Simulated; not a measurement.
Method: DFT PBE, scalar-relativistic, plane waves, PAW. Settings: cutoff 420 eV, Γ-centred meshes spaced at most about 0.3 Å⁻¹, and about 0.25 Å⁻¹ or finer for metals (2π included), Gaussian smearing. No spin polarisation.

Temperature and zero-point effects are left out.

Two relaxed structures of Sn2Te3Se:

A. Space group P-6m2 (No. 187), hexagonal, a = 5.227 Å, c = 7.474 Å. Around Sn lie 1 Sn at 3.38 Å, 3 Se at 3.46 Å, 9 Te at 3.46–3.65 Å and 1 Sn at 4.09 Å; Te on its first site has 3 Te at 3.02 Å, 6 Sn at 3.65 Å and 2 Se at 3.74 Å; Te on its second site has 3 Se at 3.02 Å, 6 Sn at 3.46 Å and 2 Te at 3.74 Å; Te on its third site has 3 Te at 3.02 Å, 6 Sn at 3.65 Å and 2 Te at 3.74 Å; Se has 3 Te at 3.02 Å, 6 Sn at 3.46 Å and 2 Te at 3.74 Å.

B. Space group P-3m1 (No. 164), trigonal, a = 4.426 Å, c = 10.702 Å. Sn is surrounded by 6 Te at 3.05–3.19 Å; Te on a site of symmetry -3m is surrounded by 6 Sn at 3.19 Å; around Te on a site of symmetry 3m lie 3 Sn at 3.05 Å and 3 Se at 3.11 Å; Se is surrounded by 6 Te at 3.11 Å.

Task: Which would you expect to be lower, and how large is the difference?

Result: B is lower, by 274 meV/atom. A has space group P-6m2 (No. 187), 29.5 Å³/atom and no gap on its mesh; B has space group P-3m1 (No. 164), 30.3 Å³/atom and no gap. The shortest distance is 3.02 Å (Te–Se and Te–Te) in A and 3.05 Å (Sn–Te) in B. A holds Te–Te nets (shortest 3.02 Å); in B the shortest Te–Te distance is 4.37 Å. Both come from invented guesses.

These runs have no spin–orbit coupling, which can matter for Te. The zero gap of P-3m1 may come from the functional, which often closes small gaps. Cells relaxed within their symmetry can be saddle points.
